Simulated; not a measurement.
Computed with an electronic-structure code, DFT PBE, scalar-relativistic, plane waves, PAW. Settings: cutoff 420 eV, Γ-centred meshes spaced at most about 0.3 Å⁻¹, and about 0.25 Å⁻¹ or finer for metals (2π included), Gaussian smearing. No spin polarisation.

Temperature and zero-point effects are left out.

Problem. Which of these relaxed structures of Te4O is the lowest in energy?
A.

```
Te O
1.0
     5.99928    0.00000    0.00000
    -2.99964    5.19553    0.00000
     0.00000    0.00000    4.90936
Te O
4 1
Cartesian
  3.6668 0.0000 2.4547
  -1.8334 3.1756 2.4547
  1.1662 2.0200 2.4547
  0.0000 0.0000 0.0000
  0.0000 0.0000 2.4547
```

B.

```
Te O
1.0
    -3.26078    3.26078    3.15064
     3.26078   -3.26078    3.15064
     3.26078    3.26078   -3.15064
Te O
4 1
Direct
  0.74205 0.25795 0.00000
  0.74205 0.74205 0.48409
  0.25795 0.74205 0.00000
  0.25795 0.25795 0.51591
  0.00000 0.00000 0.00000
```

Solution. B. The other, A, lies 250 meV/atom higher. Forms: B I4/mmm; A P-62m. Counting Te atoms around O (those within 1.25 times the shortest such distance or 1.15 times the sum of covalent radii): B has O 4; A has O 5. Both come from invented guesses. The lowest form computed isn't among them: it has space group P4/mmm (No. 123), 28.5 Å³/atom and lies 161 meV/atom below the best shown. Even the lowest of the cells shown lies +0.06 eV/atom against the elements.

Spin–orbit coupling, which can matter for Te, is left out. Cells relaxed within their symmetry can be saddle points. Some structure types and database cells were kept out of the candidates from the start, so a known form may be missing.
